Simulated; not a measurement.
**Energy, volume and coordination in Ag₂PdS₂**

Method: DFT PBE, scalar-relativistic, plane waves, PAW. All cells share a 420 eV cutoff and Γ-centred k meshes spaced about 0.3 Å⁻¹ or finer (0.25 for metals, 2π included). No spin polarisation.

These are static total energies at zero pressure. Rows are sorted by volume; energies count from the lowest form computed. Coordination counts S atoms around Ag and Pd (those within 1.25 times the shortest such distance or 1.15 times the sum of covalent radii; a plus sign parts nearer from farther groups; a slash parts the counts of unlike sites).

```tsv
row	form	source	atoms	coordination	V (Å³/atom)	gap on mesh (eV)	ΔE (meV/atom)
1	P4/mbm	invented	10	Ag 2+4, Pd 4	18.0	0	127
2	Immm	invented	5	Ag 6, Pd 4	18.3	0	81
3	P-3m1	invented	5	Ag 3, Pd 6	18.3	0	112
4	Pnnm	invented	10	Ag 3, Pd 4	19.4	0.31	0
5	Pmmn	invented	10	Ag 4, Pd 2	21.1	0	?
6	I-4m2	invented	5	Ag 2/4, Pd 4	21.8	0	125
```

The cell of row 5:

```xyz
10
Lattice="5.1156 0.0000 0.0000 0.0000 8.3063 0.0000 0.0000 0.0000 4.9773" Properties=species:S:1:pos:R:3 pbc="T T T"
Ag    0.0000    5.7047    3.7365
Ag    0.0000    2.6016    3.7365
Ag    2.5578    1.5515    1.2408
Ag    2.5578    6.7547    1.2408
Pd    0.0000    4.1531    1.3247
Pd    2.5578    0.0000    3.6526
S     0.0000    1.8779    1.2084
S     0.0000    6.4284    1.2084
S     2.5578    6.0310    3.7689
S     2.5578    2.2753    3.7689
```

**Question.** How far above the lowest form does the open row lie?

**Answer.** 162 meV/atom, which puts it above row 1, the highest in the table. Counting S atoms around Ag and Pd, row 5 has Ag 4, Pd 2 and the lowest form (row 4) has Ag 3, Pd 4.

An observed structure of this formula, if there is one, may be missing.

Kohn–Sham gaps at this level usually fall short of measured ones. Cells relaxed within their symmetry can be saddle points. Some types were kept out of the candidates beforehand, so the set may lack a known form.

Time and hardware: 12 of the runs behind this (PBE cell relaxation; inputs of 5 to 10 atoms) took 36 s to 5.6 min of wall time each (median 2.4 min), on one thread of Intel Xeon Platinum 8488C (Sapphire Rapids). Launch command: `dft run input.yaml --threads 1 --pin off --max-ram 2560MiB --backend cpu --events-out ev --progress --plain --runs-dir out`. The hosts were shared with other jobs. The program was a development build.
